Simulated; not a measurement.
Relaxed free-standing sheet of W₂NCl₂ (a trial structure of the M2XT2 fcc type):

```xyz
5
Lattice="2.9230 0.0000 0.0000 -1.4615 2.5314 0.0000 0.0000 0.0000 35.8569" Properties=species:S:1:pos:R:3 pbc="T T F"
W     0.0000    1.6876   18.4318
W     1.4615    0.8438   15.5682
N     0.0000    0.0000   17.0000
Cl    1.4615    0.8438   20.2980
Cl    0.0000    1.6876   13.7020
```

Level of theory: DFT PBE+D3(BJ), scalar-relativistic, plane waves, PAW. Settings: cutoff 420 eV, Γ-centred mesh 15×15×1 on the computed 5-atom cell, Gaussian smearing of 0.10 eV; no spin polarisation. No periodic images along c.

```yaml
Band_gap_on_the_sampled_k_points: none (metal)
Work_function: 3.89 eV
Bader_charges_e: W1 1.30, W2 1.30, N3 -1.52, Cl4 -0.54, Cl5 -0.54
```

Path Γ–M–K–Γ, 16 steps a segment, one row in 4; levels in eV from the Fermi level, bands counted among those of the PAW valence electrons:

```csv
k (1/Å),point,band 24,band 25,band 26,band 27,band 28,band 29
0.000,Γ,-1.11,-0.07,-0.07,0.79,0.79,2.39
0.310,,-0.80,-0.36,0.26,0.98,1.16,2.46
0.621,,-0.42,0.32,0.96,1.32,1.92,2.44
0.931,,0.65,1.36,1.93,2.29,2.29,2.83
1.241,M,1.36,1.99,2.62,2.81,3.15,3.27
1.420,,1.11,1.98,2.06,2.60,2.77,3.58
1.599,,0.67,1.47,1.81,2.44,2.66,3.35
1.778,,0.06,1.39,1.58,2.41,2.60,3.13
1.958,K,-0.44,1.35,1.35,2.32,2.85,2.85
2.316,,-0.57,1.44,2.05,2.43,2.69,3.85
2.674,,-0.51,1.24,1.37,1.42,2.14,2.57
3.032,,-0.69,-0.20,0.24,0.89,1.40,2.48
3.391,Γ,-1.11,-0.07,-0.07,0.79,0.79,2.39
```

Spin-orbit coupling is left out, which matters for the bands of heavy elements. Spin polarisation was left out, and a magnetic state may lie lower.

Time and hardware: the PBE+D3(BJ) single point behind this (5 atoms in its input) took 2 min of wall time on one thread (processor not recorded). The program was a development build.
